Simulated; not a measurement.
# The perfect armchair BAs nanoribbon (N = 10, H edges), part 2 of 3

What gap, if any, does the armchair BAs nanoribbon (N = 10, H edges) have, and how does it change under strain?

DFT PBE, plane waves, PAW; relaxation of a wire's period (the session's first sound run).

So far. Step 2 (Relaxing the period): The cell's length comes to 5.870 Å with spin left out.

### 3. Bands of the perfect wire

This step: DFT PBE, plane waves, PAW; bands of a perfect wire.

At the relaxed period the bands are computed along the axis; those that cross an energy going forward count the channels that a perfect wire would open there.

Input file input.yaml:

```yaml
crystal:
  lattice:
    - [24.875, 0.0, 0.0]
    - [0.0, 7.0, 0.0]
    - [0.0, 0.0, 5.8703779815]
  atoms:
    - { symbol: B, position: [0.193594915, 0.5, 0.999023911] }
    - { symbol: B, position: [0.32986438, 0.5, 0.001502782] }
    - { symbol: B, position: [0.46597911, 0.5, 0.002129632] }
    - { symbol: B, position: [0.601833894, 0.5, 0.002607675] }
    - { symbol: B, position: [0.737565198, 0.5, 0.002844959] }
    - { symbol: As, position: [0.197004252, 0.5, 0.323797428] }
    - { symbol: As, position: [0.330159654, 0.5, 0.334861907] }
    - { symbol: As, position: [0.466086011, 0.5, 0.335454987] }
    - { symbol: As, position: [0.60195272, 0.5, 0.335178094] }
    - { symbol: As, position: [0.738170763, 0.5, 0.336686872] }
    - { symbol: H, position: [0.84847801, 0.5, 0.4014909] }
    - { symbol: H, position: [0.145032926, 0.5, 0.454182757] }
    - { symbol: B, position: [0.262425328, 0.5, 0.502844959] }
    - { symbol: B, position: [0.398156632, 0.5, 0.502607675] }
    - { symbol: B, position: [0.534011416, 0.5, 0.502129632] }
    - { symbol: B, position: [0.670126146, 0.5, 0.501502782] }
    - { symbol: B, position: [0.806395611, 0.5, 0.499023911] }
    - { symbol: As, position: [0.261819763, 0.5, 0.836686872] }
    - { symbol: As, position: [0.398037806, 0.5, 0.835178094] }
    - { symbol: As, position: [0.533904515, 0.5, 0.835454987] }
    - { symbol: As, position: [0.669830872, 0.5, 0.834861907] }
    - { symbol: As, position: [0.802986274, 0.5, 0.823797428] }
    - { symbol: H, position: [0.151512516, 0.5, 0.9014909] }
    - { symbol: H, position: [0.8549576, 0.5, 0.954182757] }
kpoints:
  mp_grid: { grid: [1, 1, 14] }
  band_path: { path: ["Γ", Z], npoints: 90 }
scf:
  occupations: { method: fermi_dirac, width: 0.05 }
hamiltonian:
  xc: pbe
output:
  dos: { e_range: [-5, 4] }
  write_potential: true
  write_density: true
  volumetric_format: npy
```

The run is started by

```bash
$ dft run input.yaml --threads 4 --pin off --max-ram 16384MiB --backend cpu --events-out ev --progress --plain --runs-dir out
```

Numbers of over 12 decimals in the logs are rounded to 6 here.

The program printed:

```text
[...]
Crystal: 24 atoms, lattice volume = 1022.180 Å³
Basis set: ecut = 420 eV, 20055 PW (Γ)
Bands: 116, of which v1, the nominal top of the filled ones, is band 92 counted from 1 (91 counted from 0)
Symmetry: 4 space group operations
[...]
k-points: 8 of 14 (time reversal used)
[...]
SCF iter   1: F=—  HF=-50175.867510 eV  |F-HF|=—  |Δ(HF+E_count)|=         —  Δρ=1.75e-3  dr2=7.52e-2  ethr=1.77e-3  ⟨swp⟩=6.0  Hψ=3599  notcnv=0  defer=28
[...]
SCF iter   9: F=-50175.901546 eV  HF=-50175.901546 eV  |F-HF|=3.39e-9  |Δ(HF+E_count)|=   1.43e-7  Δρ=1.06e-6  dr2=1.57e-8  ethr=5.43e-11  ⟨swp⟩=13.4  Hψ=3424  notcnv=0
SCF 1 converged in 9 iterations: F = -50175.901546 eV  dr2 = 1.57e-8
[...]
NSCF: frozen V_eff on 91 k-points
WARN: The output density's exchange-correlation potential varies sharply where the density is thin. Do not read a vacuum level from v_tot or v_xc, or from such a field of the output density. On a cell that repeats whose density bears no net charge and no dipole along the vacuum's axis use v_es (v_loc + v_h of the components); under efield.dipole_correction with no amplitude use v_es + v_field, which holds any externa [...]
SCF converged after 9 iterations
Free energy (F): -50175.901546 eV
[...]
Internal energy: -50175.901537 eV  (E = F + TS)
E sigma→0 (E₀):  -50175.901541 eV
Entropy (-TS):   -0.000010 eV (-0.000 meV/atom)
Fermi energy:    -0.050755 eV
[...]
--- Band table (eV; the first three rows and the last of 8) ---
  k-point 0: bands = [... 88 lower, -1.2704, -1.0810, -0.6423, -0.5671, 0.4783, 0.5056, 0.8329, 0.9847, ... 20 higher]
  k-point 1: bands = [... 88 lower, -1.2754, -1.1888, -0.7702, -0.6423, 0.5450, 0.6395, 0.9603, 1.1108, ... 20 higher]
  k-point 2: bands = [... 88 lower, -1.4494, -1.2912, -1.0486, -0.8270, 0.7064, 0.9335, 1.2057, 1.2790, ... 20 higher]
  k-point 7: bands = [... 88 lower, -2.0503, -2.0503, -1.5852, -1.5852, 1.2404, 1.2404, 1.9266, 1.9266, ... 20 higher]
```

Run time: 5.3 min. Hardware: 4 threads of Arm Neoverse V1, shared host; peak memory 6 GiB.

Numbers from this step:

| Quantity | Value |
| --- | --- |
| band gap | 1.045 eV |

Electronic bands along the path, in eV, zero at the Fermi level; v1 is the highest filled band, c1 the lowest empty one:

| point | v4 | v3 | v2 | v1 | c1 | c2 | c3 | c4 |
| --- | --- | --- | --- | --- | --- | --- | --- | --- |
| Γ | -1.22 | -1.03 | -0.59 | -0.52 | 0.53 | 0.56 | 0.88 | 1.04 |
| halfway | -1.86 | -1.50 | -1.27 | -1.14 | 1.07 | 1.16 | 1.55 | 1.89 |
| Z | -2.00 | -2.00 | -1.53 | -1.53 | 1.29 | 1.29 | 1.98 | 1.98 |

The gap is 1.05 eV, with spin left out.

The path shows a direct gap of 1.05 eV (valence top at Γ, conduction bottom at Γ).

### 4. At a strained period, period over the relaxed period 0.96, k-mesh 1×1×11

This step: DFT PBE, plane waves, PAW; relaxation at a fixed period.

The period is set to 0.96 times the relaxed one and the atoms relax within it: strain changes bond lengths and angles, which shifts the bands against each other. Against the first PBE run of this kind, the mesh along the wire has 11 points against 14.

The cell differs from the one that the last finished run ended in (c 5.870 → 5.636 Å).

Edit input.yaml of step 3 so:

```diff
@@ -4,3 +4,3 @@
     - [0.0, 7.0, 0.0]
-    - [0.0, 0.0, 5.8703779815]
+    - [0.0, 0.0, 5.6355628622]
   atoms:
@@ -31,3 +31,3 @@
 kpoints:
-  mp_grid: { grid: [1, 1, 14] }
+  mp_grid: { grid: [1, 1, 11] }
   band_path: { path: ["Γ", Z], npoints: 90 }
@@ -37,6 +37,6 @@
   xc: pbe
+relax:
+  max_steps: 40
+  f_tol: 0.02
 output:
-  dos: { e_range: [-5, 4] }
-  write_potential: true
-  write_density: true
-  volumetric_format: npy
+  stress: true
```

The program printed:

```text
Warning: output.stress: scf.convergence.dr2_threshold = 1e-7 eV (the SCF's general default) is looser than the 2.4e-9 eV advised for a printed stress (1e-10 eV for each atom of the cell: 24). What an SCF threshold leaves in a stress goes as its square root, and in the free energy as the threshold itself, and one threshold admits the most on a small cell: [figures from the program's tests cut] Every solve of this run  [...]
[...]
Crystal: 24 atoms, lattice volume = 981.292 Å³
Basis set: ecut = 420 eV, 19215 PW (Γ), exchange–correlation on 360×96×80 points (8 copies of the dense FFT grid, shifted against one another)
Bands: 116, of which v1, the nominal top of the filled ones, is band 92 counted from 1 (91 counted from 0)
Symmetry: 4 space group operations
[...]
k-points: 6 of 11 (time reversal used)
[...]
SCF iter   1: F=—  HF=-50175.119670 eV  |F-HF|=—  |Δ(HF+E_count)|=         —  Δρ=1.81e-3  dr2=1.13e-1  ethr=1.77e-3  ⟨swp⟩=6.0  Hψ=2693  notcnv=0  defer=25
[...]
SCF iter   7: F=-50175.148141 eV  HF=-50175.148137 eV  |F-HF|=4.48e-6  |Δ(HF+E_count)|=   4.42e-5  Δρ=1.18e-5  dr2=1.74e-6  ethr=5.43e-9  ⟨swp⟩=4.0  Hψ=2076  notcnv=0
SCF 1 converged in 7 iterations: F = -50175.148141 eV  dr2 = 1.74e-6
[...]
relax step   1: F+E_penalty+E_count = -50175.14814098 eV  Δ(F+E_penalty+E_count) = +0.000e0 eV  max|allowed force component| = 9.823e-1 eV/Å  Δτ_max = 0.0000 Å  (7 SCF iters, dr2 threshold 1.00e-5 eV, accepted)
[...]
SCF iter   6: F=-50175.347538 eV  HF=-50175.347547 eV  |F-HF|=8.98e-6  |Δ(HF+E_count)|=   1.33e-5  Δρ=3.80e-5  dr2=2.30e-5  ethr=3.28e-8  ⟨swp⟩=3.0  Hψ=2241  notcnv=0
SCF 2 converged in 6 iterations: F = -50175.347538 eV  dr2 = 2.30e-5
[...]
relax step   2: F+E_penalty+E_count = -50175.34753757 eV  Δ(F+E_penalty+E_count) = -1.994e-1 eV  max|allowed force component| = 3.930e-1 eV/Å  Δτ_max = 0.0977 Å  (6 SCF iters, dr2 threshold 6.03e-5 eV, accepted)
SCF iter   1: F=—  HF=-50175.390157 eV  |F-HF|=—  |Δ(HF+E_count)|=         —  Δρ=2.38e-3  dr2=4.62e-2  ethr=2.28e-4  ⟨swp⟩=3.5  Hψ=1196  notcnv=0  defer=94
[...]
SCF iter   6: F=-50175.379931 eV  HF=-50175.379933 eV  |F-HF|=1.77e-6  |Δ(HF+E_count)|=   3.44e-6  Δρ=2.20e-5  dr2=7.14e-6  ethr=5.25e-9  ⟨swp⟩=3.0  Hψ=2249  notcnv=0
SCF 3 converged in 6 iterations: F = -50175.379931 eV  dr2 = 7.14e-6
relax step   3: F+E_penalty+E_count = -50175.37993085 eV  Δ(F+E_penalty+E_count) = -3.239e-2 eV  max|allowed force component| = 3.541e-2 eV/Å  Δτ_max = 0.0486 Å  (6 SCF iters, dr2 threshold 9.65e-6 eV, accepted)
SCF iter   1: F=—  HF=-50175.380215 eV  |F-HF|=—  |Δ(HF+E_count)|=         —  Δρ=1.39e-4  dr2=1.25e-4  ethr=8.84e-7  ⟨swp⟩=2.0  Hψ=1151  notcnv=0  defer=94
[...]
SCF iter   5: F=-50175.380119 eV  HF=-50175.380119 eV  |F-HF|=1.84e-8  |Δ(HF+E_count)|=   2.46e-7  Δρ=2.39e-6  dr2=6.93e-8  ethr=5.43e-11  ⟨swp⟩=3.2  Hψ=2355  notcnv=0
SCF 4 converged in 5 iterations: F = -50175.380119 eV  dr2 = 6.93e-8
relax step   4: F+E_penalty+E_count = -50175.38011855 eV  Δ(F+E_penalty+E_count) = -1.877e-4 eV  max|allowed force component| = 8.873e-3 eV/Å  Δτ_max = 0.0023 Å  (5 SCF iters, accepted)
[...]
the band table was solved once a step of the walk had ended and its energy, with any forces and stress, was formed, with the checks that follow a solve (3750 applications of the Hamiltonian). They found nothing against the state; the energy, forces and stress were not computed again (output.eigenvalues in the input reference)
[...]
SCF converged after 5 iterations
Free energy (F): -50175.380119 eV
[...]
Internal energy: -50175.380107 eV  (E = F + TS)
E sigma→0 (E₀):  -50175.380113 eV
Entropy (-TS):   -0.000011 eV (-0.000 meV/atom)
Fermi energy:    0.175497 eV
[...]
--- Forces (eV/Å), atoms counted from 1 ---
  atom   1  B     -0.00887290     0.00000000    -0.00777977
  atom   2  B     -0.00208247     0.00000000     0.00015035
  atom   3  B     -0.00070135     0.00000000     0.00047817
  atom   4  B     -0.00059146     0.00000000     0.00166028
  atom   5  B     -0.00013961     0.00000000    -0.00018489
  atom   6  As    -0.00160725     0.00000000     0.00097793
  atom   7  As    -0.00032310     0.00000000     0.00045690
  atom   8  As     0.00068853     0.00000000    -0.00064913
  atom   9  As    -0.00067341     0.00000000     0.00037170
  atom  10  As    -0.00008995     0.00000000     0.00215410
  atom  11  H     -0.00772785     0.00000000     0.00388555
  atom  12  H      0.00427515     0.00000000    -0.00148639
  atom  13  B      0.00013961     0.00000000    -0.00018489
  atom  14  B      0.00059146     0.00000000     0.00166028
  atom  15  B      0.00070135     0.00000000     0.00047817
  atom  16  B      0.00208247     0.00000000     0.00015035
  atom  17  B      0.00887290     0.00000000    -0.00777977
  atom  18  As     0.00008995     0.00000000     0.00215410
  atom  19  As     0.00067341     0.00000000     0.00037170
  atom  20  As    -0.00068853     0.00000000    -0.00064913
  atom  21  As     0.00032310     0.00000000     0.00045690
  atom  22  As     0.00160725     0.00000000     0.00097793
  atom  23  H      0.00772785     0.00000000     0.00388555
  atom  24  H     -0.00427515     0.00000000    -0.00148639
  max |Σ_I F_I| component: 6.96e-5 eV/Å
--- Stress (GPa, compression-positive) ---
       -0.006053       0.000000       0.000000
        0.000000       0.425267       0.000000
        0.000000       0.000000       4.182653
  P = ⅓ Tr σ = 1.5340 GPa (15.340 kbar)
--- Band table (eV; the first three rows and the last of 6) ---
  k-point 0: bands = [... 88 lower, -1.0114, -0.7310, -0.4346, -0.3242, 0.6846, 0.7508, 1.0813, 1.2861, ... 20 higher]
  k-point 1: bands = [... 88 lower, -1.1885, -0.9276, -0.5535, -0.5398, 0.8304, 0.9132, 1.3041, 1.4926, ... 20 higher]
  k-point 2: bands = [... 88 lower, -1.3497, -1.2303, -0.9832, -0.7944, 1.0198, 1.3186, 1.4372, 1.8007, ... 20 higher]
  k-point 5: bands = [... 88 lower, -2.0726, -1.7949, -1.5603, -1.4284, 1.3134, 1.4598, 1.9019, 2.2358, ... 20 higher]
--- Relaxed structure (4 steps of the walk, 4 accepted, 0 SCFs on fresh bases) ---
  F+E_penalty+E_count = -50175.38011855 eV   max|allowed force component| = 8.873e-3 eV/Å
  atoms:
    - { symbol: B, position: [0.188971, 0.5, 0.993378] }
    - { symbol: B, position: [0.327713, 0.5, -0.00121924] }
    - { symbol: B, position: [0.465546, 0.5, -0.000559488] }
    - { symbol: B, position: [0.603089, 0.5, -0.000158058] }
    - { symbol: B, position: [0.740588, 0.5, -0.000556867] }
    - { symbol: As, position: [0.192355, 0.5, 0.327881] }
    - { symbol: As, position: [0.328028, 0.5, 0.337752] }
    - { symbol: As, position: [0.465698, 0.5, 0.338134] }
    - { symbol: As, position: [0.603259, 0.5, 0.337823] }
    - { symbol: As, position: [0.741182, 0.5, 0.339955] }
    - { symbol: H, position: [0.851836, 0.5, 0.382615] }
    - { symbol: H, position: [0.142054, 0.5, 0.474717] }
    - { symbol: B, position: [0.259402, 0.5, 0.499443] }
    - { symbol: B, position: [0.396902, 0.5, 0.499842] }
    - { symbol: B, position: [0.534445, 0.5, 0.499441] }
    - { symbol: B, position: [0.672278, 0.5, 0.498781] }
    - { symbol: B, position: [0.811019, 0.5, 0.493378] }
    - { symbol: As, position: [0.258808, 0.5, 0.839955] }
    - { symbol: As, position: [0.396731, 0.5, 0.837823] }
    - { symbol: As, position: [0.534292, 0.5, 0.838134] }
    - { symbol: As, position: [0.671963, 0.5, 0.837752] }
    - { symbol: As, position: [0.807635, 0.5, 0.827881] }
    - { symbol: H, position: [0.148154, 0.5, 0.882615] }
    - { symbol: H, position: [0.857937, 0.5, 0.974717] }
```

Elapsed: 5.5 min, on 4 threads; peak memory 5.9 GiB; 22 min of CPU time.

Relaxation path:

| step | energy less that of the first step (eV) | largest force component (eV/Å) |
| --- | --- | --- |
| 1 | 0.0000 | 0.9823 |
| 2 | -0.1994 | 0.3930 |
| 3 | -0.2318 | 0.0354 |
| 4 | -0.2320 | 0.0089 |

The run keeps the 4 symmetry operations that it works with, so distortions that break them were not tested.

The atoms that moved most (Å):

| atom | dx | dy | dz | length |
| --- | --- | --- | --- | --- |
| H12 | -0.074 | 0.000 | 0.116 | 0.137 |
| H24 | 0.074 | 0.000 | 0.116 | 0.137 |
| H11 | 0.084 | 0.000 | -0.106 | 0.135 |
| H23 | -0.084 | 0.000 | -0.106 | 0.135 |
| B1 | -0.115 | 0.000 | -0.032 | 0.119 |
| B17 | 0.115 | 0.000 | -0.032 | 0.119 |
| As22 | 0.116 | 0.000 | 0.023 | 0.118 |
| As6 | -0.116 | 0.000 | 0.023 | 0.118 |

The relaxed structure:

```cif
data_structure
_symmetry_space_group_name_H-M 'P 1'
_symmetry_Int_Tables_number 1
_cell_length_a 24.8750
_cell_length_b 7.0000
_cell_length_c 5.6356
_cell_angle_alpha 90.000
_cell_angle_beta 90.000
_cell_angle_gamma 90.000
_cell_volume 981.29
loop_
_atom_site_label
_atom_site_type_symbol
_atom_site_fract_x
_atom_site_fract_y
_atom_site_fract_z
_atom_site_occupancy
B1 B 0.18897 0.50000 0.99338 1
B2 B 0.32771 0.50000 0.99878 1
B3 B 0.46555 0.50000 0.99944 1
B4 B 0.60309 0.50000 0.99984 1
B5 B 0.74059 0.50000 0.99944 1
As6 As 0.19236 0.50000 0.32788 1
As7 As 0.32803 0.50000 0.33775 1
As8 As 0.46570 0.50000 0.33813 1
As9 As 0.60326 0.50000 0.33782 1
As10 As 0.74118 0.50000 0.33996 1
H11 H 0.85184 0.50000 0.38261 1
H12 H 0.14205 0.50000 0.47472 1
B13 B 0.25940 0.50000 0.49944 1
B14 B 0.39690 0.50000 0.49984 1
B15 B 0.53444 0.50000 0.49944 1
B16 B 0.67228 0.50000 0.49878 1
B17 B 0.81102 0.50000 0.49338 1
As18 As 0.25881 0.50000 0.83996 1
As19 As 0.39673 0.50000 0.83782 1
As20 As 0.53429 0.50000 0.83813 1
As21 As 0.67196 0.50000 0.83775 1
As22 As 0.80764 0.50000 0.82788 1
H23 H 0.14815 0.50000 0.88261 1
H24 H 0.85794 0.50000 0.97472 1
```

This step gave:

```
band gap : 1.009 eV
```

Electronic bands along the path, in eV, zero at the Fermi level; v1 is the highest filled band, c1 the lowest empty one:

| point | v4 | v3 | v2 | v1 | c1 | c2 | c3 | c4 |
| --- | --- | --- | --- | --- | --- | --- | --- | --- |
| Γ | -1.19 | -0.91 | -0.61 | -0.50 | 0.51 | 0.58 | 0.91 | 1.11 |
| halfway | -1.88 | -1.52 | -1.41 | -1.21 | 1.02 | 1.14 | 1.54 | 1.89 |
| Z | -2.12 | -2.12 | -1.67 | -1.67 | 1.20 | 1.20 | 1.89 | 1.89 |

The gap is 1.01 eV, against 1.05 eV under PBE at the relaxed period.

### 5. At a strained period, period over the relaxed period 0.98, k-mesh 1×1×11

The period is set to 0.98 times the relaxed one and the atoms relax within it: strain changes bond lengths and angles, which shifts the bands against each other. Against the first PBE run of this kind, the mesh along the wire has 11 points against 14.

The cell differs from the one that the last finished run ended in (c 5.636 → 5.753 Å).

Edit input.yaml of step 4 so:

```diff
@@ -4,3 +4,3 @@
     - [0.0, 7.0, 0.0]
-    - [0.0, 0.0, 5.6355628622]
+    - [0.0, 0.0, 5.7529704218]
   atoms:
```

The program printed:

```text
[...]
Crystal: 24 atoms, lattice volume = 1001.736 Å³
Basis set: ecut = 420 eV, 19627 PW (Γ), exchange–correlation on 360×96×80 points (8 copies of the dense FFT grid, shifted against one another)
Bands: 116, of which v1, the nominal top of the filled ones, is band 92 counted from 1 (91 counted from 0)
Symmetry: 4 space group operations
[...]
- { symbol: B, position: [0.808631, 0.5, 0.496089] }
    - { symbol: As, position: [0.260408, 0.5, 0.838192] }
    - { symbol: As, position: [0.397420, 0.5, 0.836473] }
    - { symbol: As, position: [0.534081, 0.5, 0.836754] }
    - { symbol: As, position: [0.670829, 0.5, 0.836220] }
    - { symbol: As, position: [0.805206, 0.5, 0.825677] }
    - { symbol: H, position: [0.149896, 0.5, 0.891845] }
    - { symbol: H, position: [0.856355, 0.5, 0.964321] }
[key lines of the parts left out:]
SCF converged after 4 iterations
Free energy (F): -50175.774296 eV
Fermi energy:    0.051999 eV
P = ⅓ Tr σ = 0.8132 GPa (8.132 kbar)
```

Wall time 5.6 min (4 threads); peak memory 6 GiB.

Step by step:

| step | energy less that of the first step (eV) | largest force component (eV/Å) |
| --- | --- | --- |
| 1 | 0.0000 | 0.4252 |
| 2 | -0.0450 | 0.1674 |
| 3 | -0.0515 | 0.0183 |
| 4 | -0.0515 | 0.0183 |

Forces are held to the 4 operations that the run works with; a distortion that breaks them can't arise in this run.

The atoms that moved most (Å):

| atom | dx | dy | dz | length |
| --- | --- | --- | --- | --- |
| H23 | -0.040 | 0.000 | -0.055 | 0.069 |
| H11 | 0.040 | 0.000 | -0.055 | 0.069 |
| H24 | 0.035 | 0.000 | 0.058 | 0.068 |
| H12 | -0.035 | 0.000 | 0.058 | 0.068 |
| B1 | -0.056 | 0.000 | -0.017 | 0.058 |
| B17 | 0.056 | 0.000 | -0.017 | 0.058 |
| As22 | 0.055 | 0.000 | 0.011 | 0.056 |
| As6 | -0.055 | 0.000 | 0.011 | 0.056 |

Final coordinates:

```xyz
24
Lattice="24.8750 0.0000 0.0000 0.0000 7.0000 0.0000 0.0000 0.0000 5.7530" Properties=species:S:1:pos:R:3
B     4.7601    3.5000    5.7305
B     8.1801    3.5000    0.0020
B    11.5861    3.5000    0.0059
B    14.9852    3.5000    0.0084
B    18.3822    3.5000    0.0079
As    4.8453    3.5000    1.8736
As    8.1879    3.5000    1.9343
As   11.5895    3.5000    1.9373
As   14.9889    3.5000    1.9357
As   18.3971    3.5000    1.9456
H    21.1461    3.5000    2.2543
H     3.5729    3.5000    2.6712
B     6.4925    3.5000    2.8844
B     9.8896    3.5000    2.8849
B    13.2887    3.5000    2.8823
B    16.6947    3.5000    2.8785
B    20.1147    3.5000    2.8540
As    6.4777    3.5000    4.8221
As    9.8858    3.5000    4.8122
As   13.2853    3.5000    4.8138
As   16.6869    3.5000    4.8107
As   20.0295    3.5000    4.7501
H     3.7287    3.5000    5.1308
H    21.3018    3.5000    5.5477
```

Electronic bands along the path, in eV, zero at the Fermi level; v1 is the highest filled band, c1 the lowest empty one:

| point | v4 | v3 | v2 | v1 | c1 | c2 | c3 | c4 |
| --- | --- | --- | --- | --- | --- | --- | --- | --- |
| Γ | -1.25 | -0.96 | -0.55 | -0.54 | 0.54 | 0.56 | 0.90 | 1.08 |
| halfway | -1.87 | -1.51 | -1.33 | -1.17 | 1.06 | 1.16 | 1.55 | 1.90 |
| Z | -2.05 | -2.05 | -1.60 | -1.60 | 1.26 | 1.26 | 1.95 | 1.95 |

The gap is 1.08 eV, against 1.05 eV under PBE at the relaxed period.

(Part 2 of 3 ends here.)

[Logs are printed without paths, hosts, clocks, repeated set-up lines and the standing remarks that a program may print on its own settings, such as how far it seeks lower states.]

[Hosts, paths, dates, database ids (printed as entryN), source tags and the programs' standing remarks are cut or masked in the printed files.]
